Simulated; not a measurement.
Method: DFT PBE, scalar-relativistic, plane waves, PAW. All cells share a 420 eV cutoff and Γ-centred k meshes spaced about 0.3 Å⁻¹ or finer (0.25 for metals, 2π included). These runs have no spin polarisation.

Temperature and zero-point effects are left out.

Two relaxed structures of ZnPd₄F₃:

1.

```
CELL_PARAMETERS angstrom
3.21145 -6.28359 0.00000
3.21145 6.28359 0.00000
0.00000 0.00000 2.97022
ATOMIC_POSITIONS crystal
Zn 0.00000 0.00000 0.50000
Pd 0.33785 0.09841 0.00000
Pd 0.90159 0.66215 0.00000
Pd 0.09841 0.33785 0.00000
Pd 0.66215 0.90159 0.00000
F 0.26830 0.73170 0.00000
F 0.73170 0.26830 0.00000
F 0.50000 0.50000 0.00000
```

2.

```
CELL_PARAMETERS angstrom
4.46836 0.00000 0.00000
0.00000 4.46836 0.00000
0.00000 0.00000 5.69901
ATOMIC_POSITIONS crystal
Zn 0.00000 0.00000 0.50000
Pd 0.00000 0.50000 0.74467
Pd 0.50000 0.00000 0.74467
Pd 0.00000 0.50000 0.25533
Pd 0.50000 0.00000 0.25533
F 0.00000 0.00000 0.00000
F 0.50000 0.50000 0.75743
F 0.50000 0.50000 0.24257
```

Question: Which would you expect to be lower, and how large is the difference?

Answer: Cell 1 is lower, by 63 meV/atom. Cell 1 has space group Cmmm (No. 65), 15.0 Å³/atom and no gap on its mesh; cell 2 has space group P4/mmm (No. 123), 14.2 Å³/atom and no gap. Counting F atoms around Pd and Zn (those within 1.25 times the shortest such distance or 1.15 times the sum of covalent radii; a plus sign parts nearer from farther groups; the shortest distance is added where it is long for a bond), cell 1 has Zn 8 from 3.5 Å, Pd 3 and cell 2 has Zn 2+8 from 2.8 Å, Pd 2+2. The lower one is the more open, so pressure narrows the difference. Both come from trial cells of a structure search.

In Cmmm, P4/mmm an odd number of electrons in the primitive cell allows no gap without spin; a larger cell or a magnetic state could open one. Trial moments fell under 0.15 μB along the way in Cmmm and P4/mmm; another start might hold them. Cell 1 has imaginary phonons (to 122i cm⁻¹), so it is a saddle point at this level. Other cells relaxed within their symmetry can be saddle points.

Wall times, where recorded: PBE single point (4 runs, 8 atoms), 18 to 42 s each on one thread; PBE cell relaxation (2 runs, 8 atoms), 1.7 to 3.5 min each on one thread; PBE phonon run, 22 min on 3 threads. They ran on Intel Xeon 6975P-C (Granite Rapids). Launch command of the longest: `dft run input.yaml --threads 3 --pin off --max-ram 7680MiB --backend cpu --events-out ev --progress --plain --runs-dir out`. This isn't a like-for-like benchmark. The hosts were shared, and the program was a development build.
